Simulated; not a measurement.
An ordered 6-atom cell of Al2GaSb3 on the zincblende lattice (Imm2) at its r2SCAN geometry, run in a PAW code at 2 levels of theory. The calculation is spin-unpolarised, and the structure need not be a phase that has been made.

The HSE06 input:
```yaml
crystal:
  lattice:
    - [-2.1813106459, 6.537663205, 3.0788242448]
    - [2.1813106459, -6.537663205, 3.0788242448]
    - [2.1813106459, 6.537663205, -3.0788242448]
  atoms:
    - { symbol: Al, position: [0.6662171378, 0.9997544694, 0.6664626684] }
    - { symbol: Sb, position: [0.4152853959, 0.2492321146, 0.1660532812] }
    - { symbol: Al, position: [0.333291801, -0.0002455306, 0.3335373316] }
    - { symbol: Sb, position: [0.0831788334, 0.2492321146, 0.8339467188] }
    - { symbol: Ga, position: [9.81164e-05, 9.81164e-05, 0.0] }
    - { symbol: Sb, position: [0.7519287155, 0.2519287155, 0.5] }
kpoints:
  mp_grid: { grid: [4, 4, 4] }
  band_path:
    path:
      - [0.0, 0.0, 0.0]
      - [0.5, -0.5, 0.5]
      - [0.2778310736, -0.2778310736, 0.7221689264]
      - [-0.2778310736, 0.2778310736, 0.2778310736]
      - [0.3054452974, 0.3054452974, -0.3054452974]
      - [0.6945547026, -0.3054452974, 0.3054452974]
      - [0.0, 0.5, 0.0]
      - [0.25, 0.25, 0.25]
      - [0.5, 0.0, 0.0]
      - [0.328125, 0.328125, -0.328125]
    npoints: 1
hamiltonian:
  xc: hse06
scf:
  occupations: { method: fixed }
  n_extra_bands: 5
output:
  forces: true
  stress: true
  eigenvalues: true
```

Main results, then, where recorded, the levels near the gap in eV from the Fermi energy (columns number the bands from 0), one row a point of the path (Γ, X, F₀, Σ₀, Λ₀, G₀, R, W, S, G₀–X (0.12)):
```
Crystal: 6 atoms, lattice volume = 175.624 Å³
Symmetry: 4 space group operations
Space group: Imm2 (ITA 44)
```
```
Basis set: ecut = 420 eV, 3421 PW (Γ), FFT grids on a1+a2, a2+a3, a3
k-points: 18 of 64 (time reversal used)
SCF 1 stopped early in 4 iterations: F = -24312.396104 eV  dr2 = 2.77e-5
Exchange kernel: α = 0.2500, screened, ω = 0.2079 Å⁻¹, Wigner–Seitz truncation, v(0) = 1044.8773 eV·Å³, q-mesh 4×4×4
SCF 2 stopped early in 7 iterations: F = -24326.909882 eV  dr2 = 2.05e-6
hybrid outer 1: dexx = +2.019e-2 eV, tail = 9.73e-5 eV
SCF 3 converged in 5 iterations: F = -24326.909626 eV  dr2 = 4.02e-9
hybrid outer 2: dexx = +1.911e-6 eV, tail = 3.38e-8 eV, Δε = 1.69e-3 eV, ΔF = 3.29e-3 eV/Å
Free energy (F): -24326.909626 eV
Fermi energy:    6.191504 eV
--- Forces (eV/Å), atoms counted from 1 ---
  atom   1  Al      0.00000      0.00033      0.00167
  atom   2  Sb      0.00000      0.02804      0.01888
  atom   3  Al      0.00000    -0.00033      0.00167
  atom   4  Sb      0.00000    -0.02804      0.01888
  atom   5  Ga      0.00000      0.00000    -0.00516
  atom   6  Sb      0.00000      0.00000    -0.03597
--- Stress (GPa, compression-positive) ---
        0.234884       0.000000       0.000000
        0.000000      -0.174083       0.000000
        0.000000       0.000000      -0.263510
  P = ⅓ Tr σ = -0.0676 GPa (-0.676 kbar)
```
```tsv
band_27	band_28	band_29	band_30	band_31	band_32	band_33	band_34
-1.850	-1.841	-0.028	0.000	0.000	1.658	2.449	2.543
-2.491	-1.967	-1.887	-0.564	-0.454	1.739	1.781	2.961
-2.446	-2.432	-2.332	-2.322	-1.368	1.786	1.996	2.441
-2.446	-2.432	-2.332	-2.322	-1.368	1.786	1.996	2.441
-1.924	-1.033	-0.958	-0.922	-0.884	1.449	2.016	2.116
-1.924	-1.033	-0.958	-0.922	-0.884	1.449	2.016	2.116
-3.376	-2.280	-2.262	-1.059	-1.051	1.588	3.808	3.856
-3.044	-2.329	-2.211	-1.423	-1.364	2.523	2.967	4.101
-1.619	-1.545	-1.434	-1.078	-1.050	1.531	2.662	2.835
-2.045	-0.944	-0.874	-0.862	-0.822	1.405	1.938	2.085
```

HSE06 gives an indirect gap of 1.40 eV, from Γ to G₀–X (0.12 of the way from G₀); the least direct gap is 1.66 eV at Γ.

Q: In the first input these blocks are replaced (the band path and keys that only write files left aside):
```yaml
hamiltonian:
  xc: pbe0
```
What comes out?

A:
```
Basis set: ecut = 420 eV, 3421 PW (Γ), FFT grids on a1+a2, a2, a2+a3
k-points: 18 of 64 (time reversal used)
SCF 1 stopped early in 4 iterations: F = -24312.396613 eV  dr2 = 2.67e-5
SCF 2 stopped early in 6 iterations: F = -24324.859081 eV  dr2 = 9.12e-6
hybrid outer 1: dexx = +3.234e-2 eV, tail = 1.26e-4 eV
SCF 3 converged in 7 iterations: F = -24324.858935 eV  dr2 = 1.21e-9
hybrid outer 2: dexx = +6.212e-6 eV, tail = 5.93e-8 eV, Δε = 3.10e-3 eV, ΔF = 1.81e-3 eV/Å
Free energy (F): -24324.858934 eV
Fermi energy:    5.892825 eV
--- Forces (eV/Å), atoms counted from 1 ---
  atom   1  Al      0.00000      0.00052      0.00224
  atom   2  Sb      0.00000      0.02142      0.01334
  atom   3  Al      0.00000    -0.00052      0.00224
  atom   4  Sb      0.00000    -0.02142      0.01334
  atom   5  Ga      0.00000      0.00000    -0.00407
  atom   6  Sb      0.00000      0.00000    -0.02717
--- Stress (GPa, compression-positive) ---
        0.083931       0.000000       0.000000
        0.000000      -0.306999       0.000000
        0.000000       0.000000      -0.388009
  P = ⅓ Tr σ = -0.2037 GPa (-2.037 kbar)
```
```tsv
band_27	band_28	band_29	band_30	band_31	band_32	band_33	band_34
-1.916	-1.909	-0.051	-0.005	0.000	2.244	3.077	3.169
-2.557	-2.033	-1.951	-0.602	-0.486	2.350	2.399	3.600
-2.512	-2.496	-2.400	-2.392	-1.412	2.391	2.605	3.060
-2.512	-2.496	-2.400	-2.392	-1.412	2.391	2.605	3.060
-1.980	-1.081	-1.001	-0.942	-0.893	2.029	2.625	2.718
-1.980	-1.081	-1.001	-0.942	-0.893	2.029	2.625	2.718
-3.481	-2.353	-2.333	-1.093	-1.085	2.180	4.457	4.505
-3.140	-2.399	-2.277	-1.470	-1.406	3.138	3.592	4.741
-1.671	-1.605	-1.494	-1.126	-1.078	2.127	3.290	3.465
-2.103	-0.991	-0.904	-0.893	-0.831	1.985	2.546	2.686
```
With PBE0 the valence top lies at Γ and the conduction bottom at G₀–X (0.12 of the way from G₀), 1.98 eV higher; the smallest vertical gap, at Γ, is 2.24 eV. The mean stress, -0.2 GPa, is small, and the program warns that its thresholds are loose for a hybrid's stress.

Totals of different functionals can't be compared.

No spin-orbit coupling is included; it can move band edges with weight on the heavy atoms by tenths of an eV.

Wall-clock times with 6 atoms in the input: PBE band structure, 24 s; PBE relaxation, 40 s; r2SCAN relaxation, 83 s; HSE06 single point, 3.8 min; PBE0 single point, 4 min. They ran on 4 threads of Arm Neoverse V1. Launch command: `dft run input.yaml --threads 4 --pin off --max-ram 6451MiB --backend cpu --events-out ev --progress --plain --runs-dir out`. Each time covers all that its run computed. The hosts were shared, and the program was a development build.
